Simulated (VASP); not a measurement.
# BAs in VASP: one cell, several levels of theory

Aim: gap, levels, forces and stress of BAs in the zincblende structure, strained and with displaced atoms at fixed geometry. Runs: PBE, r2SCAN.

Code: VASP 6.6.1. PAW datasets, plane waves. (Simulation; spin polarisation is off.)

## 1. The structure to begin with

Space group P1 (No. 1), triclinic; a = 3.343 Å, b = 3.357 Å, c = 3.437 Å, α = 62.2°, β = 62.0°, γ = 61.2° in the conventional setting, 14.19 Å³ an atom. Around B lie 4 As at 2.04–2.16 Å; around As lie 4 B at 2.04–2.16 Å.

The structure in full:

```cif
data_structure
_symmetry_space_group_name_H-M 'P 1'
_symmetry_Int_Tables_number 1
_cell_length_a 3.5083
_cell_length_b 3.4938
_cell_length_c 3.4373
_cell_angle_alpha 57.658
_cell_angle_beta 57.799
_cell_angle_gamma 58.340
_cell_volume 28.38
loop_
_atom_site_label
_atom_site_type_symbol
_atom_site_fract_x
_atom_site_fract_y
_atom_site_fract_z
_atom_site_occupancy
B1 B 0.99310 0.01090 0.99050 1
As1 As 0.24520 0.25750 0.24160 1
```

## 2. PBE

The input, INCAR:

```
ENCUT = 520.000000
SIGMA = 0.020000
EDIFF = 1.00e-07
GGA = PE
PREC = Accurate
IBRION = -1
ISIF = 2
ISMEAR = -1
NBANDS = 11
NELM = 120
NSW = 0
LASPH = .TRUE.
LCHARG = .FALSE.
LWAVE = .FALSE.
LREAL = .FALSE.
```

The input, KPOINTS:

```
KPOINTS created by Atomic Simulation Environment
0
Gamma
8 8 8
0 0 0
```

The input, POSCAR:

```
B  As
 1.0000000000000000
     0.0563000000000000    2.4799000000000002    2.4809000000000001
     2.4695000000000000    0.0666000000000000    2.4706000000000001
     2.4293000000000000    2.4293999999999998    0.1067000000000000
 B   As
   1   1
Cartesian
  2.4890507300000002  4.8698353299999999  2.5963976799999999
  1.2366198900000001  1.2121640200000001  1.2702749000000000
```

The run uses the recommended PBE PAW datasets (8 valence electrons a neutral cell).

OSZICAR:

```text
N       E                     dE             d eps       ncg     rms          rms(c)
DAV:   1     0.122732103218E+02    0.12273E+02   -0.37585E+03  5720   0.640E+02
DAV:   2    -0.112068611568E+02   -0.23480E+02   -0.22480E+02  7642   0.103E+02
DAV:   3    -0.119241665433E+02   -0.71731E+00   -0.71544E+00  7078   0.167E+01
DAV:   4    -0.119262214779E+02   -0.20549E-02   -0.20548E-02  6309   0.102E+00
DAV:   5    -0.119262247843E+02   -0.33064E-05   -0.33067E-05  6968   0.439E-02    0.468E+00
DAV:   6    -0.114121783947E+02    0.51405E+00   -0.14830E+00  6089   0.485E+00    0.228E+00
DAV:   7    -0.113604916231E+02    0.51687E-01   -0.16510E-01  6787   0.203E+00    0.960E-01
DAV:   8    -0.113542173715E+02    0.62743E-02   -0.19961E-02  6608   0.799E-01    0.985E-02
DAV:   9    -0.113545552459E+02   -0.33787E-03   -0.92561E-04  6518   0.174E-01    0.529E-02
DAV:  10    -0.113546916350E+02   -0.13639E-03   -0.18077E-04  6052   0.825E-02    0.107E-02
DAV:  11    -0.113546981618E+02   -0.65269E-05   -0.67878E-06  7109   0.176E-02    0.772E-03
DAV:  12    -0.113546994028E+02   -0.12410E-05   -0.24143E-06  6040   0.998E-03    0.119E-03
DAV:  13    -0.113546994476E+02   -0.44832E-07   -0.10630E-07  7021   0.199E-03
   1 F= -.11354699E+02 E0= -.11354699E+02  d E =-.137621E-10
```

Parts of OUTCAR:

```text
k-points           NKPTS =    260   k-points in BZ     NKDIM =    260   number of bands    NBANDS=     11

   NELECT =       8.0000    total number of electrons

   dimension x,y,z NGX =    28 NGY =   28 NGZ =   28
   dimension x,y,z NGXF=    56 NGYF=   56 NGZF=   56

  energy-cutoff  :      520.00
  volume of cell :       28.38
      direct lattice vectors                 reciprocal lattice vectors
     0.056300000  2.479900000  2.480900000    -0.211272684  0.202228388  0.205727145
     2.469500000  0.066600000  2.470600000     0.203079834 -0.212184518  0.207490423
     2.429300000  2.429400000  0.106700000     0.210097149  0.211009019 -0.215691779

 k-points in reciprocal lattice and weights: KPOINTS created by Atomic Simulation Env
   0.00000000  0.00000000  0.00000000       0.002
   0.12500000 -0.00000000  0.00000000       0.004
   0.25000000 -0.00000000  0.00000000       0.004
   0.37500000 -0.00000000  0.00000000       0.004
   0.50000000 -0.00000000  0.00000000       0.002
  -0.00000000  0.12500000 -0.00000000       0.004
   0.12500000  0.12500000  0.00000000       0.004
   0.25000000  0.12500000  0.00000000       0.004
[... 252 more k-points ...]

 E-fermi :   6.1633

 k-point     1 :       0.0000    0.0000    0.0000
  band No.  band energies     occupation
      1      -9.3636      2.00000
      2       5.5890      2.00000
      3       5.6622      2.00000
      4       5.7928      2.00000
      5       8.0817      0.00000
      6       8.9480      0.00000
      7       9.2725      0.00000
      8      10.3711      0.00000
      9      15.1440      0.00000
     10      18.4967      0.00000
     11      18.5196      0.00000

 k-point     2 :       0.1250   -0.0000    0.0000
  band No.  band energies     occupation
      1      -9.1172      2.00000
      2       3.7303      2.00000
      3       5.1807      2.00000
      4       5.3595      2.00000
      5       8.4670      0.00000
      6       9.2970      0.00000
      7       9.9816      0.00000
      8      11.4537      0.00000
      9      15.9798      0.00000
     10      17.0602      0.00000
     11      17.4658      0.00000

 k-point     3 :       0.2500   -0.0000    0.0000
  band No.  band energies     occupation
      1      -8.4015      2.00000
      2       0.8468      2.00000
      3       4.5290      2.00000
      4       4.6571      2.00000
      5       8.4585      0.00000
      6       9.8859      0.00000
      7      10.7117      0.00000
      8      13.3462      0.00000
      9      16.2909      0.00000
     10      16.8907      0.00000
     11      17.3394      0.00000

 k-point     4 :       0.3750   -0.0000    0.0000
  band No.  band energies     occupation
      1      -7.3472      2.00000
      2      -1.6367      2.00000
      3       4.0674      2.00000
      4       4.1738      2.00000
      5       8.2089      0.00000
      6      10.1258      0.00000
      7      10.9050      0.00000
      8      14.3786      0.00000
      9      16.8655      0.00000
     10      17.9604      0.00000
     11      18.8206      0.00000

 k-point     5 :       0.5000   -0.0000    0.0000
  band No.  band energies     occupation
      1      -6.6346      2.00000
      2      -2.8395      2.00000
      3       3.9002      2.00000
      4       4.0149      2.00000
      5       8.1083      0.00000
      6      10.1030      0.00000
      7      10.8726      0.00000
      8      14.4994      0.00000
      9      17.8344      0.00000
     10      19.4475      0.00000
     11      20.4922      0.00000

 k-point     6 :      -0.0000    0.1250   -0.0000
  band No.  band energies     occupation
      1      -9.1139      2.00000
      2       3.8534      2.00000
      3       5.1653      2.00000
      4       5.2468      2.00000
      5       8.4288      0.00000
      6       9.2463      0.00000
      7       9.9579      0.00000
      8      11.5153      0.00000
      9      16.0071      0.00000
     10      17.0470      0.00000
     11      17.4461      0.00000

 k-point     7 :       0.1250    0.1250    0.0000
  band No.  band energies     occupation
      1      -9.0338      2.00000
      2       4.2002      2.00000
      3       4.5055      2.00000
      4       4.6316      2.00000
      5       8.2101      0.00000
      6       9.9239      0.00000
      7      10.4122      0.00000
      8      11.4084      0.00000
      9      15.7268      0.00000
     10      16.4157      0.00000
     11      18.8332      0.00000

 k-point     8 :       0.2500    0.1250    0.0000
  band No.  band energies     occupation
      1      -8.4737      2.00000
      2       1.7787      2.00000
      3       3.7921      2.00000
      4       4.1542      2.00000
      5       8.4848      0.00000
      6      10.3462      0.00000
      7      11.2776      0.00000
      8      12.2565      0.00000
      9      15.6000      0.00000
     10      17.7283      0.00000
     11      18.5250      0.00000

 k-point     9 :       0.3750    0.1250    0.0000
  band No.  band energies     occupation
      1      -7.5115      2.00000
      2      -0.7737      2.00000
      3       3.3702      2.00000
      4       3.4425      2.00000
      5       8.7416      0.00000
      6      10.5041      0.00000
      7      11.6820      0.00000
      8      13.0568      0.00000
      9      16.7166      0.00000
     10      18.1520      0.00000
     11      19.4869      0.00000

 k-point    10 :       0.5000    0.1250    0.0000
  band No.  band energies     occupation
      1      -6.5434      2.00000
      2      -2.5136      2.00000
      3       2.7927      2.00000
      4       3.4636      2.00000
      5       8.7253      0.00000
      6      10.5210      0.00000
      7      11.4369      0.00000
      8      14.5128      0.00000
      9      17.2535      0.00000
     10      19.0266      0.00000
     11      20.0694      0.00000

 k-point    11 :      -0.3750    0.1250   -0.0000
  band No.  band energies     occupation
      1      -6.7993      2.00000
      2      -2.0983      2.00000
      3       2.5580      2.00000
      4       3.8572      2.00000
      5       8.8227      0.00000
      6      10.6576      0.00000
      7      11.1278      0.00000
      8      14.4647      0.00000
      9      17.0001      0.00000
     10      18.0958      0.00000
     11      20.0889      0.00000

 k-point    12 :      -0.2500    0.1250   -0.0000
  band No.  band energies     occupation
      1      -7.8594      2.00000
      2       0.0261      2.00000
      3       2.7492      2.00000
      4       4.5176      2.00000
      5       8.9310      0.00000
      6      10.5350      0.00000
      7      11.0485      0.00000
      8      13.1538      0.00000
      9      15.7461      0.00000
     10      17.7061      0.00000
     11      19.2437      0.00000

 k-point    13 :      -0.1250    0.1250   -0.0000
  band No.  band energies     occupation
      1      -8.7071      2.00000
      2       2.4988      2.00000
      3       3.5533      2.00000
      4       5.1750      2.00000
      5       8.6254      0.00000
      6       9.9288      0.00000
      7      10.6162      0.00000
      8      12.3228      0.00000
      9      15.6969      0.00000
     10      17.2949      0.00000
     11      17.4811      0.00000

 k-point    14 :      -0.0000    0.2500   -0.0000
  band No.  band energies     occupation
      1      -8.3884      2.00000
      2       0.9443      2.00000
      3       4.5149      2.00000
      4       4.5433      2.00000
      5       8.3545      0.00000
      6       9.8580      0.00000
      7      10.6718      0.00000
      8      13.3701      0.00000
      9      16.3015      0.00000
     10      16.8165      0.00000
     11      17.3640      0.00000

 k-point    15 :       0.1250    0.2500   -0.0000
  band No.  band energies     occupation
      1      -8.4641      2.00000
      2       1.8690      2.00000
      3       3.7817      2.00000
      4       4.0746      2.00000
      5       8.4487      0.00000
      6      10.2482      0.00000
      7      11.2293      0.00000
      8      12.2389      0.00000
      9      15.6423      0.00000
     10      17.7475      0.00000
     11      18.5557      0.00000

 k-point    16 :       0.2500    0.2500    0.0000
  band No.  band energies     occupation
      1      -8.0662      2.00000
      2       1.6180      2.00000
      3       3.0418      2.00000
      4       3.1397      2.00000
      5       7.3808      0.00000
      6      10.0797      0.00000
      7      12.7533      0.00000
      8      12.8837      0.00000
      9      15.7517      0.00000
     10      19.1619      0.00000
     11      19.9046      0.00000

[... the tables of k-points 17 to 260 left out ...]

  Total       -0.2723671     -0.2511021     -0.2286931     -0.0685694     -1.2677708     -1.1190665
  in kB      -15.3787718    -14.1780778    -12.9127878     -3.8716608    -71.5826394    -63.1862902
  external PRESSURE =     -14.1565458 kB  Pullay stress =       0.0000000 kB

 POSITION                                       TOTAL-FORCE (eV/Angst)
 -----------------------------------------------------------------------------------
      2.48905      4.86984      2.59640         0.198430      0.351087     -0.112044
      1.23662      1.21216      1.27027        -0.198430     -0.351087      0.112044
 -----------------------------------------------------------------------------------
    total drift:                                0.000055      0.000035     -0.000002

  FREE ENERGIE OF THE ION-ELECTRON SYSTEM (eV)
  ---------------------------------------------------
  free  energy   TOTEN  =       -11.3546994476 eV

  energy  without entropy=      -11.3546994476  energy(sigma->0) =      -11.35469945
```

Gap with PBE: 0.95 eV, valence top at Γ, conduction bottom at (0.00, 0.50, 0.50) among the points of the k mesh. Least direct gap: 2.29 eV. The pressure is -1.42 GPa, and the largest force is 0.419 eV/Å, on atom 1 (B).

[end of part 1 of 2]
